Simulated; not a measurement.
These are results of DFT PBE, scalar-relativistic, plane waves, PAW, not measurements. The screen uses 420 eV, coarse Γ-centred meshes (up to 0.6 Å⁻¹ on the start cell), Gaussian smearing of 0.2 eV, tolerances of 0.08 eV/Å and 0.8 GPa and 16 steps at most, with the symmetry of each start kept. Magnetic atoms start with parallel moments. Energies are free energies per atom, good to about 0.1 eV/atom between metallic cells, end volumes are rough, and groups of ends are read at 0.1 Å.

Two unrelaxed guesses for Na2V2Te3:

A.

```cif
data_structure
_symmetry_space_group_name_H-M 'P-62m'
_symmetry_Int_Tables_number 189
_cell_length_a 6.8208
_cell_length_b 6.8208
_cell_length_c 5.1123
_cell_angle_alpha 90.000
_cell_angle_beta 90.000
_cell_angle_gamma 120.000
_cell_volume 205.98
loop_
_atom_site_label
_atom_site_type_symbol
_atom_site_symmetry_multiplicity
_atom_site_Wyckoff_symbol
_atom_site_fract_x
_atom_site_fract_y
_atom_site_fract_z
_atom_site_occupancy
Na1 Na 2 e 0.00000 0.00000 0.25055 1
V1 V 2 c 0.33333 0.66667 0.00000 1
Te1 Te 3 f 0.30217 0.00000 0.00000 1
```

B.

```cif
data_structure
_symmetry_space_group_name_H-M 'P4mm'
_symmetry_Int_Tables_number 99
_cell_length_a 4.5752
_cell_length_b 4.5752
_cell_length_c 8.3179
_cell_angle_alpha 90.000
_cell_angle_beta 90.000
_cell_angle_gamma 90.000
_cell_volume 174.11
loop_
_atom_site_label
_atom_site_type_symbol
_atom_site_symmetry_multiplicity
_atom_site_Wyckoff_symbol
_atom_site_fract_x
_atom_site_fract_y
_atom_site_fract_z
_atom_site_occupancy
Na1 Na 1 a 0.00000 0.00000 0.60915 1
Na2 Na 1 a 0.00000 0.00000 0.05660 1
V1 V 1 b 0.50000 0.50000 0.85126 1
V2 V 1 b 0.50000 0.50000 0.49381 1
Te1 Te 2 c 0.50000 0.00000 0.65132 1
Te2 Te 1 b 0.50000 0.50000 0.15263 1
```

Question: Does the order of the two change on relaxation?

Answer: As given, B is lower by 0.34 eV/atom. Relaxed, B is lower by 0.20 eV/atom, so the order holds. A goes from P-62m at 29.4 Å³/atom to P-62m at 53.7 Å³/atom and gains 1.02 eV/atom. B goes from P4mm at 24.9 Å³/atom to P4mm at 29.2 Å³/atom and gains 0.88 eV/atom. The closest pair in A goes from V–Te at 2.39 Å to V–Te at 2.64 Å. The closest pair in B goes from Na–Te at 2.31 Å to V–V at 2.58 Å. At the end: counting Te atoms around Na and V (those within 1.25 times the shortest such distance or 1.15 times the sum of covalent radii; a plus sign parts nearer from farther groups; a slash parts the counts of unlike sites), A has Na 3, V 3 and B has Na 4/4+4, V 5.

These runs have no spin–orbit coupling, which can matter for Te. Other magnetic orders may lie lower.

Timing: of two of the runs behind this (PBE cell relaxation; inputs of 7 atoms), the shorter took 4.4 min of wall time and the longer 5.5 min, on one thread of Arm Neoverse V1. Launch command: `dft run input.yaml --threads 1 --pin off --max-ram 2560MiB --backend cpu --events-out ev --progress --plain --runs-dir out`. The hosts were shared, and the program was a development build.
